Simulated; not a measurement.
## LaZn: settings compared

Run with:

```bash
dft run input.yaml --threads 1 --pin off --max-ram 2560MiB --backend cpu --events-out ev --progress --plain --runs-dir out
```

The input file (plane waves):

```yaml
crystal:
  lattice:
    - [3.701343, 0.0, 0.0]
    - [0.0, 3.701343, 0.0]
    - [0.0, 0.0, 3.701343]
  atoms:
    - { symbol: Zn, position: [0.0, 0.0, 0.0] }
    - { symbol: La, position: [0.5, 0.5, 0.5] }
  symmetry: { tolerance: 0.0003 }
kpoints:
  mp_grid: { grid: [5, 5, 5], shift: [0, 0, 0] }
magnetization:
  spin_polarized: false
scf:
  occupations: { method: fermi_dirac }
hamiltonian:
  pseudopotentials: { kind: paw }
  xc: r2scan
basis:
  ecutwfc: 500
output:
  forces: true
  stress: true
  eigenvalues: true
  write_density: true
  write_potential: true
  elf: true
  volumetric_format: npy
```

Origin of the cell: a known structure type with other elements, at an estimated volume, so it need not be a known compound.

The smearing width isn't typed, so it takes its default of 0.1 eV.

Output of this run (shortened):

```
SCF iter   1: F=—  HF=-9591.006618 eV  Δρ=1.42e-2  dr2=1.00e-1  dr2_τ=3.05e-3
SCF iter   2: F=—  HF=-9591.064505 eV  Δρ=8.30e-3  dr2=2.62e-2  dr2_τ=9.74e-4
SCF iter   3: F=—  HF=-9591.052822 eV  Δρ=2.30e-3  dr2=1.92e-3  dr2_τ=6.41e-5
SCF iter   4: F=—  HF=-9591.053463 eV  Δρ=7.30e-4  dr2=1.71e-4  dr2_τ=9.46e-6
SCF iter   5: F=—  HF=-9591.053655 eV  Δρ=8.96e-5  dr2=3.30e-6  dr2_τ=1.35e-7
SCF iter   6: F=—  HF=-9591.053660 eV  Δρ=1.84e-5  dr2=9.81e-8  dr2_τ=6.17e-9
SCF iter   7: F=-9591.053661 eV  HF=-9591.053661 eV  Δρ=2.54e-6  dr2=4.32e-9  dr2_τ=9.10e-11
SCF 1 converged in 7 iterations: F = -9591.053661 eV  dr2 = 4.32e-9
SCF converged after 7 iterations
Free energy (F): -9591.053661 eV
Harris-Foulkes:  -9591.053661 eV  (|F-HF|=1.80e-9)
Internal energy: -9591.007313 eV  (E = F + TS)
E sigma→0 (E₀):  -9591.030487 eV
Entropy (-TS):   -0.046348 eV (-23.174 meV/atom)
Fermi energy:    11.329338 eV
--- Per-component energies (eV) ---
  E_band       = 5.838673
  E_kinetic    = 323.460348
  E_local      = -2057.818406  (includes V_loc(G=0)·N_el)
  E_nonlocal   = 705.530551
  E_hartree    = 851.001925
  E_xc         = -257.001314
  E_vxc        = -215.696298  (∫ρ·V_xc dr)
  E_paw        = -7281.689151  (= ΣΔE_a)
  E_vpaw       = -463.210102  (= ΣTr[D̂ρ^β])
  E_aug_tail   = -0.000028  (compensation charges beyond the density's cutoff)
  E_vtau       = 11.569627  (kinetic-family band-sum trace: ∫τ·v_τ [+ j·A + Jᵃ·Aᵃ] dr)
  E_ewald      = -1874.377132
  E_core_change = -0.114106  (= ΣΔE_core)
  E_smearing   = -0.046348  (= −TS)
  Σ components = -9591.053661   (vs F -9591.053661, Δ=0.00e0)
--- Forces (eV/Å), atoms counted from 1 ---
  atom   1  Zn    -0.000000     0.000000    -0.000000
  atom   2  La     0.000000    -0.000000     0.000000
  max |Σ_I F_I| component: 0.0 eV/Å
--- Stress (GPa, compression-positive) ---
        1.666949      -0.000000      -0.000000
       -0.000000       1.666949       0.000000
        0.000000       0.000000       1.666949
  P = ⅓ Tr σ = 1.6669 GPa (16.669 kbar)
```

The same input was run again with these changes:

1. `scf.algorithm` default → direct_min
2. `scf.eigensolver.kind` default → davidson
3. `scf.convergence.dr2_threshold` default → 1.0e-06; `accuracy` default → high
4. `magnetization` { spin_polarized: false } → default; `crystal.atoms[0].spin` default → 2.0; `scf.max_iter` default → 50; typed moments: Zn1 2

| run | end | SCF iterations | P (GPa) | max force component (eV/Å) | moment (μB) | ΔE(σ→0) (meV/atom) |
| --- | --- | --- | --- | --- | --- | --- |
| base | converged | 7 | 1.67 | 0.000 | – | 0 |
| 1 | converged | 7 | 1.67 | 0.000 | – | 0.00 |
| 2 | converged | 10 | 1.67 | 0.000 | – | 0.00 |
| 3 | converged | 6 | 1.67 | 0.000 | – | -0.03 |
| 4 | input refused | 0 | – | – | – | – |

Energies are compared only where functional, datasets, charge and starting cell are the same.

Caveats of the base run: no moments, though an odd count or open d shells may carry them; no spin-orbit coupling, though heavy elements are present; the k mesh is coarse if the cell is a metal.

Run 3: the SCF threshold is loose for forces.

Time of the base run: 2.6 s on 1 thread of Intel(R) Xeon(R) Platinum 8375C CPU @ 2.90GHz (Ice Lake), on a shared host, peak memory 0.45 GiB, from the program's own first density.
